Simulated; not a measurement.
## Structures of CsSb: which is lowest?

Plane-wave DFT with scalar-relativistic PAW potentials, cutoff 420 eV, Γ-centred meshes chosen by cell and gap, Gaussian smearing with energies taken to zero width. Every cell was relaxed (cell and atoms) in a run of its own, within the symmetry of its start. Functional: PBE.

Relaxed structures (starts from databases or built by putting these elements on another compound's sites):
A. Pnma, 8 atoms in the computed cell, a = 11.217 Å, b = 4.690 Å, c = 7.393 Å; sites (symmetry × multiplicity) Cs .m. × 4, Sb .m. × 4; start: built
B. Cmcm, 4 atoms in the computed cell, a = 6.090 Å, b = 13.645 Å, c = 4.736 Å; sites (symmetry × multiplicity) Cs m2m × 4, Sb m2m × 4; start: built

**Question.** Rank them by energy. Could pressure change the order?

**Answer.**
```csv
structure,group,E − E(lowest) (meV/atom),V (Å³/atom),gap on mesh (eV)
B,Cmcm,0.0,49.19,0.00
A,Pnma,9.5,48.61,0.00
```

B is lowest, 9 meV/atom under A. The two lowest differ in volume by under 3 %, too little for a first-order estimate of what pressure does to that pair (other pairs aren't weighed here); with rigid cells even 3 % in favour of the higher one would need about 1 GPa. Other structures may lie lower than all of these, and vibrations aren't counted.

Spin-orbit coupling is left out, which matters for the bands of heavy elements.

Run times: of two timed runs behind this (PBE cell relaxation; inputs of 4 to 8 atoms), the shorter took 7 min of wall time and the longer 11 min, on one thread of Arm Neoverse V1 or Arm Neoverse V2. Launch command: `dft run input.yaml --threads 1 --pin off --max-ram 2560MiB --backend cpu --events-out ev --progress --plain --runs-dir out`. The hosts were shared, and the program was a development build.
